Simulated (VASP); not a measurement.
Here is a VASP 6.6.1 calculation.

File POSCAR:

```
GaN
1.0
    3.1270000000      0.0000000000      0.0000000000
   -1.5635000000      2.7080614376      0.0000000000
    0.0000000000      0.0000000000     28.0000000000
Ga N
1 1
Direct
    0.3333333333      0.6666666667      0.5127500000
    0.6666666667      0.3333333333      0.4872500000
```

INCAR.step1

```
SYSTEM = GaN
ALGO = Normal
DIPOL = 0.5 0.5 0.500
EDIFF = 1E-4
ENCUT = 520
GGA = PE
IDIPOL = 3
ISMEAR = 0
LASPH = .True.
LCHARG = .False.
LDIPOL = .True.
LREAL = .False.
LWAVE = .True.
NBANDS = 16
NELM = 100
PREC = Accurate
SIGMA = 0.02
```

Contents of INCAR.step2:

```
SYSTEM = GaN
ALGO = Normal
DIPOL = 0.5 0.5 0.500
EDIFF = 1E-6
ENCUT = 520
IDIPOL = 3
ISIF = 2
ISMEAR = 0
ISTART = 1
LASPH = .True.
LCHARG = .False.
LDIPOL = .True.
LMIXTAU = .True.
LREAL = .False.
LWAVE = .False.
METAGGA = R2SCAN
NBANDS = 16
NELM = 100
PREC = Accurate
SIGMA = 0.02
```

KPOINTS

```
k-points
0
Gamma
  9 9 1
  0 0 0
```

Potentials or basis: VASP PAW PBE potentials, release 64 (Ga_d, N).

Launch:

```sh
$ cat potpaw_PBE.64/Ga_d/POTCAR potpaw_PBE.64/N/POTCAR > POTCAR
$ cp INCAR.step1 INCAR
$ mpirun -np 1 vasp_std > vasp.out
$ cp INCAR.step2 INCAR
$ mpirun -np 1 vasp_std > vasp.out
```

Task: Estimate the band gap on the k mesh.

Result: 1.14 eV, direct.

Task: What does it give for the largest force?

Result: 3.637 eV/Å.

Forces in eV/Å, atoms in the order of the input:
```
Ga   0.000  0.000 -3.637
N    0.000  0.000  3.637
```

Caveat: the PAW data sets were made with another functional, which shifts forces and pressure a little. r2SCAN opens gaps a little over a GGA but as a rule still falls short of measured ones.

Run time: the r2SCAN single point behind this (2 atoms in its input) took 4 min on one MPI rank of Intel Xeon Platinum 8259CL (Skylake/Cascade Lake). The host was shared, so the time is rough.
